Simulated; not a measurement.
Equilibrium properties in the fcc structure, computed with r²SCAN (all-electron LAPW, point nucleus), no spin polarisation, no spin–orbit coupling, Fermi–Dirac smearing of 0.1 eV, k-spacing 0.18 to 0.19 Å⁻¹:

| crystal | a₀ (Å) | V₀ (Å³/atom) | B₀ (GPa) |
| --- | --- | --- | --- |
| Yb | 5.217 | 35.50 | 18.8 |
| Hf | 4.479 | 22.46 | 103 |
| Os | 3.832 | 14.06 | 418 |
| Pt | 3.942 | 15.31 | 270 |
| Au | 4.124 | 17.54 | 153 |
| Tl | 4.929 | 29.93 | 32 |

Task: Give the same for Lu, Pb, Re.

Result: 
```csv
crystal,a₀ (Å),V₀ (Å³/atom),B₀ (GPa)
Lu,4.888,29.19,41
Pb,5.003,31.31,43
Re,3.893,14.75,386
```

Model structures, not the usual forms at ambient conditions (metastable or hypothetical): Lu, Hf, Re, Os, Tl. Spin–orbit coupling is left out, which matters for 6p elements such as Tl, Pb and Bi. Semilocal functionals place the filled 4f shell of Yb metal too near the Fermi level and overbind it.
